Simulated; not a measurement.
Computed with DFT PBE, scalar-relativistic, plane waves, PAW. Settings: cutoff 420 eV, Γ-centred meshes spaced at most about 0.3 Å⁻¹, and about 0.25 Å⁻¹ or finer for metals (2π included), Gaussian smearing. No spin polarisation in the final relaxations.

Temperature and zero-point effects are left out. All come from trial cells, and lower structures may exist.

Problem. These unrelaxed guesses for SbTeS are each relaxed within their symmetry. Order them by the energy at which they end, lowest first.
A.

```cif
data_structure
_symmetry_space_group_name_H-M 'P-6m2'
_symmetry_Int_Tables_number 187
_cell_length_a 4.8838
_cell_length_b 4.8838
_cell_length_c 8.1847
_cell_angle_alpha 90.000
_cell_angle_beta 90.000
_cell_angle_gamma 120.000
_cell_volume 169.07
loop_
_atom_site_label
_atom_site_type_symbol
_atom_site_symmetry_multiplicity
_atom_site_Wyckoff_symbol
_atom_site_fract_x
_atom_site_fract_y
_atom_site_fract_z
_atom_site_occupancy
Sb1 Sb 1 a 0.00000 0.00000 0.00000 1
Sb2 Sb 1 b 0.00000 0.00000 0.50000 1
Te1 Te 2 h 0.33333 0.66667 0.29500 1
S1 S 2 i 0.66667 0.33333 0.22200 1
```

B.

```cif
data_structure
_symmetry_space_group_name_H-M 'P3m1'
_symmetry_Int_Tables_number 156
_cell_length_a 4.0986
_cell_length_b 4.0986
_cell_length_c 5.2480
_cell_angle_alpha 90.000
_cell_angle_beta 90.000
_cell_angle_gamma 120.000
_cell_volume 76.35
loop_
_atom_site_label
_atom_site_type_symbol
_atom_site_symmetry_multiplicity
_atom_site_Wyckoff_symbol
_atom_site_fract_x
_atom_site_fract_y
_atom_site_fract_z
_atom_site_occupancy
Sb1 Sb 1 a 0.00000 0.00000 0.26054 1
Te1 Te 1 b 0.33333 0.66667 0.73055 1
S1 S 1 c 0.66667 0.33333 0.00891 1
```

C.

```cif
data_structure
_symmetry_space_group_name_H-M 'P4/nmm:1'
_symmetry_Int_Tables_number 129
_cell_length_a 5.0167
_cell_length_b 5.0167
_cell_length_c 7.8355
_cell_angle_alpha 90.000
_cell_angle_beta 90.000
_cell_angle_gamma 90.000
_cell_volume 197.20
loop_
_atom_site_label
_atom_site_type_symbol
_atom_site_symmetry_multiplicity
_atom_site_Wyckoff_symbol
_atom_site_fract_x
_atom_site_fract_y
_atom_site_fract_z
_atom_site_occupancy
Sb1 Sb 2 c 0.50000 0.00000 0.36899 1
Te1 Te 2 c 0.50000 0.00000 0.10305 1
S1 S 2 c 0.50000 0.00000 0.85364 1
```

D.

```cif
data_structure
_symmetry_space_group_name_H-M 'P-6m2'
_symmetry_Int_Tables_number 187
_cell_length_a 4.5774
_cell_length_b 4.5774
_cell_length_c 4.4609
_cell_angle_alpha 90.000
_cell_angle_beta 90.000
_cell_angle_gamma 120.000
_cell_volume 80.94
loop_
_atom_site_label
_atom_site_type_symbol
_atom_site_symmetry_multiplicity
_atom_site_Wyckoff_symbol
_atom_site_fract_x
_atom_site_fract_y
_atom_site_fract_z
_atom_site_occupancy
Sb1 Sb 1 a 0.00000 0.00000 0.00000 1
Te1 Te 1 f 0.66667 0.33333 0.50000 1
S1 S 1 c 0.33333 0.66667 0.00000 1
```

Solution. B (ends in P3m1, 0 meV/atom), A (ends in P-6m2, 124 meV/atom), C (ends in P4/nmm, 154 meV/atom), D (ends in P-6m2, 293 meV/atom).

Weakly bound directions are ill-defined at this level, which has no dispersion term (P3m1, P4/nmm), and this can change margins and order among such cells. Spin–orbit coupling, which can matter for Sb and Te, is left out. In P3m1, P-6m2 at 24.6 Å³/atom an odd number of electrons in the primitive cell allows no gap without spin; a larger cell or a magnetic state could open one. A magnetic state wasn't ruled out in cells without spin, among them P3m1, P-6m2 at 24.6 Å³/atom. Cells relaxed within their symmetry can be saddle points. Some types were kept out of the candidates beforehand, so the set may lack a known form.

Time and hardware: 4 of the runs behind this (PBE cell relaxation; inputs of 3 to 6 atoms) needed 49 s to 3.2 min of wall time each, on one thread of Intel Xeon Platinum 8375C (Ice Lake). Launch command: `dft run input.yaml --threads 1 --pin off --max-ram 2560MiB --backend cpu --events-out ev --progress --plain --runs-dir out`. The hosts were shared, and the program was a development build.
